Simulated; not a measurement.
B3Sb2As as one 6-atom ordering (I-4m2) on the zincblende lattice at its r2SCAN geometry, run at 3 levels of theory. The calculation is non-magnetic, and the structure need not be a phase that has been made.

The PBE+SOC input:
```yaml
crystal:
  lattice:
    - [-1.8015596881, 1.8015596881, 7.6627706367]
    - [1.8015596881, -1.8015596881, 7.6627706367]
    - [1.8015596881, 1.8015596881, -7.6627706367]
  atoms:
    - { symbol: As, position: [0.0, 0.0, 0.0] }
    - { symbol: B, position: [0.5752802194, 0.0752802194, 0.5] }
    - { symbol: Sb, position: [0.6630495586, 0.6630495586, 0.0] }
    - { symbol: B, position: [0.25, 0.75, 0.5] }
    - { symbol: Sb, position: [0.3369504414, 0.3369504414, 0.0] }
    - { symbol: B, position: [0.9247197806, 0.4247197806, 0.5] }
kpoints:
  mp_grid: { grid: [10, 10, 10] }
  band_path:
    path:
      - [0.0, 0.0, 0.0]
      - [0.0, 0.0, 0.5]
      - [0.25, 0.25, 0.25]
      - [0.0, 0.5, 0.0]
      - [0.5, 0.5, -0.5]
      - [0.2638186516, 0.7361813484, -0.2638186516]
      - [-0.2638186516, 0.2638186516, 0.2638186516]
      - [-0.0276373032, 0.0276373032, 0.5]
      - [0.5, 0.5, -0.0276373032]
      - [0.239583, 0.239583, -0.239583]
    npoints: 1
hamiltonian:
  xc: pbe
scf:
  occupations: { method: fermi_dirac, width: 0.02 }
  n_extra_bands: 10
magnetization:
  noncollinear: true
  spin_orbit: true
output:
  forces: true
  stress: true
  eigenvalues: true
```

Main results, then, where recorded, the levels near the gap in eV from the Fermi energy (columns number the bands from 0), one row a point of the path (Γ, X, P, N, M, S, S₀, R, G, Γ–M (0.48)):
```
Crystal: 6 atoms, lattice volume = 99.482 Å³
Symmetry: 8 space group operations + 8 with time reversal
Magnetic group: BNS 119.316 (UNI 976)
```
```
Basis set: ecut = 420 eV, 1933 PW (Γ), FFT grids on a1+a3, a2+a3, a3
Bands: 64, of which v1, the nominal top of the filled ones, is band 54 counted from 1 (53 counted from 0)
k-points: 102 of 1000 (time reversal used)
Free energy (F): -18296.072558 eV
Fermi energy:    11.152490 eV
--- Forces (eV/Å), atoms counted from 1 ---
  atom   1  As      0.00000      0.00000      0.00000
  atom   2  B       0.00000      0.00000    -0.03632
  atom   3  Sb      0.00000      0.00000    -0.00082
  atom   4  B       0.00000      0.00000      0.00000
  atom   5  Sb      0.00000      0.00000      0.00082
  atom   6  B       0.00000      0.00000      0.03632
--- Stress (GPa, compression-positive) ---
        1.508352       0.000000       0.000000
        0.000000       1.508352       0.000000
        0.000000       0.000000       1.569463
  P = ⅓ Tr σ = 1.5287 GPa (15.287 kbar)
```
```tsv
band_44	band_45	band_46	band_47	band_48	band_49	band_50	band_51	band_52	band_53	band_54	band_55	band_56	band_57	band_58	band_59
-3.405	-3.405	-3.114	-3.114	-0.668	-0.668	-0.362	-0.362	-0.297	-0.297	0.395	0.395	0.427	0.427	1.889	1.889
-5.115	-5.115	-5.059	-5.059	-4.845	-4.845	-4.311	-4.311	-4.041	-4.041	0.475	0.475	0.965	0.965	2.437	2.437
-5.194	-5.156	-4.767	-4.703	-4.664	-4.625	-4.540	-4.427	-4.241	-4.192	0.994	1.041	1.167	1.263	1.586	1.588
-4.149	-4.149	-3.034	-3.034	-2.198	-2.198	-1.860	-1.860	-1.729	-1.729	1.160	1.160	2.317	2.317	2.975	2.975
-2.636	-2.636	-2.302	-2.302	-2.122	-2.122	-1.795	-1.795	-1.535	-1.535	0.362	0.362	0.709	0.709	1.489	1.489
-3.062	-3.058	-2.785	-2.695	-2.677	-2.643	-1.917	-1.915	-1.670	-1.656	1.224	1.249	2.234	2.260	2.632	2.683
-3.062	-3.058	-2.785	-2.695	-2.677	-2.643	-1.917	-1.915	-1.670	-1.656	1.224	1.249	2.234	2.260	2.632	2.683
-5.162	-5.123	-5.000	-4.944	-4.828	-4.749	-4.365	-4.329	-4.086	-4.077	0.537	0.566	1.038	1.040	2.439	2.448
-5.162	-5.123	-5.000	-4.944	-4.828	-4.749	-4.365	-4.329	-4.086	-4.077	0.537	0.566	1.038	1.040	2.439	2.448
-3.007	-3.007	-2.748	-2.748	-1.292	-1.292	-0.944	-0.944	-0.785	-0.785	0.328	0.328	0.645	0.645	1.519	1.519
```

PBE+SOC gives an indirect gap of 0.63 eV, from Γ to Γ–M (0.48 of the way from Γ); the least direct gap is 0.69 eV at Γ.

HSE06. Against the first input these blocks differ (the band path and keys that only write files left aside):
```yaml
kpoints:
  mp_grid: { grid: [6, 6, 6] }
hamiltonian:
  xc: hse06
scf:
  occupations: { method: fixed }
  n_extra_bands: 5
```
(magnetization left out)

```
Basis set: ecut = 420 eV, 1933 PW (Γ), FFT grids on a1+a3, a2+a3, a3
Bands: 32, of which v1, the nominal top of the filled ones, is band 27 counted from 1 (26 counted from 0)
k-points: 30 of 216 (time reversal used)
Exchange kernel: α = 0.2500, screened, ω = 0.2079 Å⁻¹, Wigner–Seitz truncation, v(0) = 1046.5012 eV·Å³, q-mesh 6×6×6
hybrid outer 1: dexx = +1.413e-2 eV, tail = 9.44e-5 eV
hybrid outer 2: dexx = +9.832e-7 eV, tail = 2.61e-8 eV, Δε = 1.68e-3 eV, ΔF = 3.88e-4 eV/Å
Free energy (F): -18301.443698 eV
Fermi energy:    10.434873 eV
--- Forces (eV/Å), atoms counted from 1 ---
  atom   1  As      0.00000      0.00000      0.00000
  atom   2  B       0.00000      0.00000      0.00994
  atom   3  Sb      0.00000      0.00000      0.00864
  atom   4  B       0.00000      0.00000      0.00000
  atom   5  Sb      0.00000      0.00000    -0.00864
  atom   6  B       0.00000      0.00000    -0.00994
--- Stress (GPa, compression-positive) ---
       -1.332958       0.000000       0.000000
        0.000000      -1.332958       0.000000
        0.000000       0.000000      -1.457200
  P = ⅓ Tr σ = -1.3744 GPa (-13.744 kbar)
```
```tsv
band_22	band_23	band_24	band_25	band_26	band_27	band_28	band_29
-3.150	-3.150	-0.103	0.000	0.000	1.353	1.383	2.957
-5.237	-5.138	-4.927	-4.209	-4.114	1.385	1.961	3.516
-5.264	-4.677	-4.641	-4.537	-4.251	1.966	2.186	2.637
-4.111	-2.889	-1.937	-1.614	-1.506	2.274	3.493	4.159
-2.365	-2.002	-2.002	-1.375	-1.375	1.297	1.712	2.515
-2.913	-2.524	-2.459	-1.684	-1.414	2.349	3.423	3.811
-2.913	-2.524	-2.459	-1.684	-1.414	2.349	3.423	3.811
-5.249	-5.025	-4.858	-4.245	-4.157	1.467	2.040	3.523
-5.249	-5.025	-4.858	-4.245	-4.157	1.467	2.040	3.523
-2.723	-2.723	-0.829	-0.533	-0.533	1.268	1.631	2.530
```

The HSE06 gap is indirect, 1.27 eV (Γ to Γ–M (0.48 of the way from Γ)), below the direct gap of 1.35 eV at Γ. At this geometry HSE06 finds -1.4 GPa, compression counted positive: its own equilibrium volume is smaller. The stress of a hybrid is loosely converged here.

PBE0. Against the first input these blocks differ (the band path and keys that only write files left aside):
```yaml
kpoints:
  mp_grid: { grid: [6, 6, 6] }
hamiltonian:
  xc: pbe0
scf:
  occupations: { method: fixed }
  n_extra_bands: 5
```
(magnetization left out)

```
Basis set: ecut = 420 eV, 1933 PW (Γ), FFT grids on a1+a3, a2+a3, a3
Bands: 32, of which v1, the nominal top of the filled ones, is band 27 counted from 1 (26 counted from 0)
k-points: 30 of 216 (time reversal used)
hybrid outer 1: dexx = +2.143e-2 eV, tail = 1.21e-4 eV
hybrid outer 2: dexx = +3.009e-6 eV, tail = 4.91e-8 eV, Δε = 3.03e-3 eV, ΔF = 2.20e-4 eV/Å
Free energy (F): -18299.968590 eV
Fermi energy:    10.118411 eV
--- Forces (eV/Å), atoms counted from 1 ---
  atom   1  As      0.00000      0.00000      0.00000
  atom   2  B       0.00000      0.00000      0.01400
  atom   3  Sb      0.00000      0.00000      0.00838
  atom   4  B       0.00000      0.00000      0.00000
  atom   5  Sb      0.00000      0.00000    -0.00838
  atom   6  B       0.00000      0.00000    -0.01400
--- Stress (GPa, compression-positive) ---
       -1.468528       0.000000       0.000000
        0.000000      -1.468528       0.000000
        0.000000       0.000000      -1.580172
  P = ⅓ Tr σ = -1.5057 GPa (-15.057 kbar)
```
```tsv
band_22	band_23	band_24	band_25	band_26	band_27	band_28	band_29
-3.205	-3.205	-0.095	0.000	0.000	2.011	2.030	3.627
-5.320	-5.219	-5.008	-4.265	-4.169	2.042	2.618	4.202
-5.352	-4.747	-4.707	-4.601	-4.312	2.631	2.855	3.306
-4.185	-2.931	-1.967	-1.652	-1.540	2.933	4.166	4.833
-2.414	-2.039	-2.039	-1.407	-1.407	1.960	2.367	3.165
-2.956	-2.565	-2.499	-1.722	-1.446	3.012	4.093	4.483
-2.956	-2.565	-2.499	-1.722	-1.446	3.012	4.093	4.483
-5.332	-5.106	-4.939	-4.302	-4.214	2.125	2.699	4.209
-5.332	-5.106	-4.939	-4.302	-4.214	2.125	2.699	4.209
-2.772	-2.772	-0.838	-0.544	-0.544	1.927	2.280	3.192
```

With PBE0 the valence top lies at Γ and the conduction bottom at Γ–M (0.48 of the way from Γ), 1.93 eV higher; the smallest vertical gap, at Γ, is 2.01 eV. The mean pressure is -1.5 GPa (compression positive), so PBE0 would shrink the cell's volume. (The program warns that its thresholds are loose for a hybrid's stress.)

Small level splittings and stresses of the hybrids carry the error of their coarser meshes.

Totals of different functionals, or with and without spin-orbit coupling, can't be compared.

Only the levels marked +SOC include spin-orbit coupling.

Time and hardware: 6 timed runs behind this (inputs of 6 atoms) took 18 s to 10 min of wall time each (median 2.2 min), on 4 threads of AMD EPYC (Zen 3). Among them: PBE band structure, 18 s; PBE relaxation, 98 s; r2SCAN relaxation, 2.8 min; PBE0 single point, 8.8 min; HSE06 single point, 10 min. Launch command: `dft run input.yaml --threads 4 --pin off --max-ram 6451MiB --backend cpu --events-out ev --progress --plain --runs-dir out`. This isn't a like-for-like benchmark. The hosts were shared, so the times are rough. The program was a development build.
